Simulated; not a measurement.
Theory: DFT PBE, scalar-relativistic, plane waves, PAW. Settings: cutoff 420 eV, Γ-centred meshes spaced at most about 0.3 Å⁻¹, and about 0.25 Å⁻¹ or finer for metals (2π included), Gaussian smearing. No spin polarisation.

Each guess is relaxed in cell and atoms at zero pressure, on a coarse mesh first where it starts far from rest and then on a converged one. The steps can't lower the symmetry of the start, but it can rise. Energies are static (0 K, no zero-point motion).

Two unrelaxed guesses for Sr3Bi:

A.

```cif
data_structure
_symmetry_space_group_name_H-M 'P-6m2'
_symmetry_Int_Tables_number 187
_cell_length_a 3.3839
_cell_length_b 3.3839
_cell_length_c 11.0940
_cell_angle_alpha 90.000
_cell_angle_beta 90.000
_cell_angle_gamma 120.000
_cell_volume 110.02
loop_
_atom_site_label
_atom_site_type_symbol
_atom_site_symmetry_multiplicity
_atom_site_Wyckoff_symbol
_atom_site_fract_x
_atom_site_fract_y
_atom_site_fract_z
_atom_site_occupancy
Sr1 Sr 1 f 0.66667 0.33333 0.50000 1
Sr2 Sr 2 h 0.33333 0.66667 0.25407 1
Bi1 Bi 1 e 0.66667 0.33333 0.00000 1
```

B.

```cif
data_structure
_symmetry_space_group_name_H-M 'P-62m'
_symmetry_Int_Tables_number 189
_cell_length_a 5.6321
_cell_length_b 5.6321
_cell_length_c 4.7769
_cell_angle_alpha 90.000
_cell_angle_beta 90.000
_cell_angle_gamma 120.000
_cell_volume 131.23
loop_
_atom_site_label
_atom_site_type_symbol
_atom_site_symmetry_multiplicity
_atom_site_Wyckoff_symbol
_atom_site_fract_x
_atom_site_fract_y
_atom_site_fract_z
_atom_site_occupancy
Sr1 Sr 3 g 0.70643 0.00000 0.50000 1
Bi1 Bi 1 a 0.00000 0.00000 0.00000 1
```

Task: Do they relax into the same structure? If not, which is lower?

Result: No. A ends lower, by 43 meV/atom. A: P-6m2 at 27.5 Å³/atom → P-6m2 at 53.6 Å³/atom; B: P-62m at 32.8 Å³/atom → P-62m at 55.7 Å³/atom. Counting all near atoms (those within 1.25 times the shortest distance at each site; a plus sign parts nearer from farther groups; a slash parts the counts of unlike sites), the end of A has Sr 3+1/12+2, Bi 6 and the end of B has Sr 2, Bi 6. End of A. Conventional cell: a = 4.767 Å, c = 10.884 Å. Sr on a site of symmetry -6m2 is surrounded by 6 Sr at 4.50 Å, 6 Sr at 4.77 Å and 2 Bi at 5.44 Å; Sr on a site of symmetry 3m is surrounded by 3 Bi at 3.34 Å, 1 Sr at 3.77 Å and 3 Sr at 4.50 Å; Bi has 6 Sr at 3.34 Å, 6 Bi at 4.77 Å and 2 Sr at 5.44 Å. End of B. Conventional cell: a = 7.505 Å, c = 4.566 Å. Around Sr lie 2 Bi at 3.36 Å and 6 Sr at 4.27–4.37 Å; Bi has 6 Sr at 3.36 Å.

Ends held by symmetry can be saddle points. Neither end is the lowest form computed: that has the Cu3Au (L1_2) type, space group Pm-3m (No. 221) and lies 97 meV/atom below the better end. These runs have no spin–orbit coupling, which can matter for Bi. Some types were kept out of the candidates beforehand, so the set may lack a known form.
